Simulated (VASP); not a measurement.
Input and output of a VASP r²SCAN single-point calculation on BeSe (strained zincblende)

INCAR

```
METAGGA = R2SCAN
LASPH = .TRUE.
LCHARG = .FALSE.
LREAL = .FALSE.
LWAVE = .FALSE.
NSW = 0
ALGO = Normal
PREC = Accurate
EDIFF = 1E-7
SIGMA = 0.01
IBRION = -1
ENCUT = 520
NBANDS = 11
NELM = 120
ISIF = 2
ISMEAR = 0
```

KPOINTS

```
KPOINTS created by Atomic Simulation Environment
0
Gamma
8 8 8
0 0 0
```

KPOINTS_OPT

```
special points
7
Reciprocal
0.0000000000 0.0000000000 0.0000000000 1
-0.5000000000 -0.5000000000 0.0000000000 1
-0.3750000000 -0.3750000000 0.2500000000 1
-0.3750000000 0.0000000000 0.3750000000 1
0.0000000000 0.0000000000 0.5000000000 1
-0.5000000000 -0.2500000000 0.2500000000 1
0.0000000000 0.5000000000 0.5000000000 1
```

POSCAR

```
Be Se
 1.0000000000000000
     0.0000000000000000    2.5294146670000002    2.6202697862000002
     2.5294146670000002    0.0000000000000000    2.6202697862000002
     2.5294146670000002    2.5294146670000002    0.0000000000000000
 Be  Se
   1   1
Cartesian
  0.0000000000000000  0.0000000000000000  0.0000000000000000
  1.2647073335000001  1.2647073335000001  1.3101348930999999
```

VASP ran with the recommended PBE PAW datasets (8 valence electrons in the cell).

Command

```
mpirun -np 1 vasp_std
```

OSZICAR

```
N       E                     dE             d eps       ncg     rms          rms(c)
DAV:   1     0.943560634133E+01    0.94356E+01   -0.36752E+03  1298   0.622E+02
DAV:   2    -0.206191376525E+02   -0.30055E+02   -0.28844E+02  1710   0.113E+02
DAV:   3    -0.217962812260E+02   -0.11771E+01   -0.11754E+01  1660   0.229E+01
DAV:   4    -0.218006015709E+02   -0.43203E-02   -0.43201E-02  1543   0.157E+00
DAV:   5    -0.218006148943E+02   -0.13323E-04   -0.13323E-04  1633   0.886E-02    0.383E+00
DAV:   6    -0.205116195637E+02    0.12890E+01   -0.26425E-01  1367   0.334E+00    0.267E+00
DAV:   7    -0.205120922429E+02   -0.47268E-03   -0.11682E-01  1543   0.235E+00    0.287E-01
DAV:   8    -0.205133439897E+02   -0.12517E-02   -0.23812E-03  1696   0.341E-01    0.134E-01
DAV:   9    -0.205139238475E+02   -0.57986E-03   -0.67740E-04  1520   0.201E-01    0.513E-02
DAV:  10    -0.205139189305E+02    0.49169E-05   -0.36162E-05  1661   0.475E-02    0.163E-02
DAV:  11    -0.205139200685E+02   -0.11380E-05   -0.54156E-06  1533   0.105E-02    0.524E-03
DAV:  12    -0.205139207529E+02   -0.68432E-06   -0.31381E-07  1559   0.423E-03    0.811E-04
DAV:  13    -0.205139206929E+02    0.59917E-07   -0.18345E-08   873   0.101E-03
   1 F= -.20513921E+02 E0= -.20513921E+02  d E =-.131304E-27
       N       E                     dE             ncg
DAV:   1     0.662260953090E+03   -0.19197E+04      154
DAV:   2     0.450076487880E+03   -0.21218E+03      199
DAV:   3     0.442914585600E+03   -0.71619E+01      212
DAV:   4     0.442888193116E+03   -0.26392E-01      188
DAV:   5     0.442888117665E+03   -0.75452E-04      206
DAV:   6     0.442888117357E+03   -0.30726E-06      196
DAV:   7     0.442888117356E+03   -0.11947E-08      217
```

From OUTCAR

```
k-points           NKPTS =     59   k-points in BZ     NKDIM =     59   number of bands    NBANDS=     11

   NELECT =       8.0000    total number of electrons

   dimension x,y,z NGX =    28 NGY =   28 NGZ =   28
   dimension x,y,z NGXF=    56 NGYF=   56 NGZF=   56

  energy-cutoff  :      520.00
  volume of cell :       33.53
      direct lattice vectors                 reciprocal lattice vectors
     0.000000000  2.529414667  2.620269786    -0.197674192  0.197674192  0.190820046
     2.529414667  0.000000000  2.620269786     0.197674192 -0.197674192  0.190820046
     2.529414667  2.529414667  0.000000000     0.197674192  0.197674192 -0.190820046

 k-points in reciprocal lattice and weights: KPOINTS created by Atomic Simulation Env
   0.00000000  0.00000000  0.00000000       0.002
   0.12500000  0.00000000  0.00000000       0.016
   0.25000000  0.00000000  0.00000000       0.016
   0.37500000  0.00000000  0.00000000       0.016
   0.50000000  0.00000000  0.00000000       0.008
   0.12500000  0.12500000  0.00000000       0.004
   0.25000000  0.12500000  0.00000000       0.016
   0.37500000  0.12500000  0.00000000       0.016
   ...

 E-fermi :   3.4034

 k-point     1 :       0.0000    0.0000    0.0000
  band No.  band energies     occupation
      1     -11.1744      2.00000
      2       3.1150      2.00000
      3       3.3303      2.00000
      4       3.3303      2.00000
      5       8.4946      0.00000
      6       8.8325      0.00000
      7       8.8325      0.00000
      8       8.8920      0.00000
      9      15.9795      0.00000
     10      16.3438      0.00000
     11      16.8739      0.00000

 k-point     2 :       0.1250    0.0000    0.0000
  band No.  band energies     occupation
      1     -11.0091      2.00000
      2       1.9269      2.00000
      3       2.9557      2.00000
      4       3.1335      2.00000
      5       8.5446      0.00000
      6       9.2056      0.00000
      7       9.2336      0.00000
      8      10.1527      0.00000
      9      15.1878      0.00000
     10      15.8416      0.00000
     11      16.5286      0.00000

 k-point     3 :       0.2500    0.0000    0.0000
  band No.  band energies     occupation
      1     -10.5583      2.00000
      2      -0.2548      2.00000
      3       2.4832      2.00000
      4       2.7426      2.00000
      5       8.3976      0.00000
      6       9.7528      0.00000
      7       9.8321      0.00000
      8      12.4681      0.00000
      9      15.0860      0.00000
     10      15.3522      0.00000
     11      16.3735      0.00000

 k-point     4 :       0.3750    0.0000    0.0000
  band No.  band energies     occupation
      1      -9.9994      2.00000
      2      -2.0083      2.00000
      3       2.1057      2.00000
      4       2.4287      2.00000
      5       8.2532      0.00000
      6       9.7986      0.00000
      7      10.0010      0.00000
      8      13.9149      0.00000
      9      16.4503      0.00000
     10      16.5465      0.00000
     11      16.9897      0.00000

 k-point     5 :       0.5000    0.0000    0.0000
  band No.  band energies     occupation
      1      -9.7171      2.00000
      2      -2.7052      2.00000
      3       1.9677      2.00000
      4       2.3143      2.00000
      5       8.1946      0.00000
      6       9.7302      0.00000
      7       9.9578      0.00000
      8      14.1231      0.00000
      9      17.8095      0.00000
     10      18.3528      0.00000
     11      18.8182      0.00000

 k-point     6 :       0.1250    0.1250    0.0000
  band No.  band energies     occupation
      1     -10.9653      2.00000
      2       2.0214      2.00000
      3       2.7282      2.00000
      4       2.7282      2.00000
      5       8.3952      0.00000
      6       9.7810      0.00000
      7       9.8367      0.00000
      8       9.8367      0.00000
      9      13.6794      0.00000
     10      16.9918      0.00000
     11      17.2017      0.00000

 k-point     7 :       0.2500    0.1250    0.0000
  band No.  band energies     occupation
      1     -10.6180      2.00000
      2       0.3973      2.00000
      3       2.2572      2.00000
      4       2.2709      2.00000
      5       8.5402      0.00000
      6       9.8022      0.00000
      7      10.7118      0.00000
      8      11.1325      0.00000
      9      13.9068      0.00000
     10      16.8985      0.00000
     11      17.4765      0.00000

 k-point     8 :       0.3750    0.1250    0.0000
  band No.  band energies     occupation
      1     -10.0862      2.00000
      2      -1.3890      2.00000
      3       1.6791      2.00000
      4       1.9834      2.00000
      5       8.7624      0.00000
      6       9.7695      0.00000
      7      10.9915      0.00000
      8      12.2451      0.00000
      9      16.0066      0.00000
     10      17.2042      0.00000
     11      17.5795      0.00000

 k-point     9 :       0.5000    0.1250    0.0000
  band No.  band energies     occupation
      1      -9.6705      2.00000
      2      -2.4443      2.00000
      3       1.2155      2.00000
      4       1.9966      2.00000
      5       8.8725      0.00000
      6       9.6456      0.00000
      7      10.7225      0.00000
      8      14.0342      0.00000
      9      16.4064      0.00000
     10      18.4086      0.00000
     11      18.5143      0.00000

 k-point    10 :      -0.3750    0.1250    0.0000
  band No.  band energies     occupation
      1      -9.7469      2.00000
      2      -2.2529      2.00000
      3       1.0505      2.00000
      4       2.2811      2.00000
      5       9.0268      0.00000
      6       9.8061      0.00000
      7      10.4144      0.00000
      8      13.9177      0.00000
      9      15.9883      0.00000
     10      16.6371      0.00000
     11      19.0482      0.00000

 k-point    11 :      -0.2500    0.1250    0.0000
  band No.  band energies     occupation
      1     -10.2352      2.00000
      2      -0.9237      2.00000
      3       1.2571      2.00000
      4       2.7334      2.00000
      5       9.1180      0.00000
      6      10.0169      0.00000
      7      10.1402      0.00000
      8      12.3164      0.00000
      9      14.4117      0.00000
     10      16.7403      0.00000
     11      18.1485      0.00000

 k-point    12 :      -0.1250    0.1250    0.0000
  band No.  band energies     occupation
      1     -10.7374      2.00000
      2       0.8288      2.00000
      3       1.9298      2.00000
      4       3.1257      2.00000
      5       8.9514      0.00000
      6       9.3810      0.00000
      7       9.7524      0.00000
      8      11.2711      0.00000
      9      14.5072      0.00000
     10      15.7367      0.00000
     11      17.4879      0.00000

 k-point    13 :       0.2500    0.2500    0.0000
  band No.  band energies     occupation
      1     -10.3941      2.00000
      2       0.1112      2.00000
      3       1.6986      2.00000
      4       1.6986      2.00000
      5       7.6627      0.00000
      6       9.6798      0.00000
      7      12.0234      0.00000
      8      12.0234      0.00000
      9      14.0386      0.00000
     10      18.1715      0.00000
     11      18.5055      0.00000

 k-point    14 :       0.3750    0.2500    0.0000
  band No.  band energies     occupation
      1      -9.9639      2.00000
      2      -1.0008      2.00000
      3       0.9831      2.00000
      4       1.3666      2.00000
      5       7.7501      0.00000
      6       9.6584      0.00000
      7      12.2805      0.00000
      8      12.8108      0.00000
      9      16.3129      0.00000
     10      18.6592      0.00000
     11      18.7920      0.00000

 k-point    15 :       0.5000    0.2500    0.0000
  band No.  band energies     occupation
      1      -9.5426      2.00000
      2      -1.8713      2.00000
      3       0.0792      2.00000
      4       1.3689      2.00000
      5       8.0443      0.00000
      6      11.3018      0.00000
      7      12.0721      0.00000
      8      12.6271      0.00000
      9      16.8299      0.00000
     10      18.6905      0.00000
     11      19.1667      0.00000

 k-point    16 :      -0.3750    0.2500    0.0000
  band No.  band energies     occupation
      1      -9.4518      2.00000
      2      -1.9788      2.00000
      3      -0.4388      2.00000
      4       1.7000      2.00000
      5       8.4984      0.00000
      6      11.7672      0.00000
      7      12.0179      0.00000
      8      13.8088      0.00000
      9      14.6711      0.00000
     10      16.0472      0.00000
     11      20.0627      0.00000

 ...

  Total        0.7226471      0.7226471      0.0669088      0.0000000     -0.0000000      0.0000000
  in kB       34.5319227     34.5319227      3.1972568      0.0000000     -0.0000000      0.0000000
  external PRESSURE =      24.0870341 kB  Pullay stress =       0.0000000 kB

 POSITION                                       TOTAL-FORCE (eV/Angst)
 -----------------------------------------------------------------------------------
      0.00000      0.00000      0.00000         0.000000      0.000000     -0.000000
      1.26471      1.26471      1.31013        -0.000000     -0.000000      0.000000
 -----------------------------------------------------------------------------------
    total drift:                                0.000000      0.000000      0.000000

  FREE ENERGIE OF THE ION-ELECTRON SYSTEM (eV)
  ---------------------------------------------------
  free  energy   TOTEN  =       -20.5139206929 eV

  energy  without entropy=      -20.5139206929  energy(sigma->0) =      -20.51392069
```

| Property | Result |
| --- | --- |
| gap between bands v and c | 2.91 eV |
| least direct gap | 5.16 eV |
| pressure | 2.4 GPa |

Band v is the last that the valence electrons fill when counted band by band, and c is the next.

The run took about 61 s on one core of a shared host (Intel Xeon Platinum 8488C) and held 0.19 GiB at most.
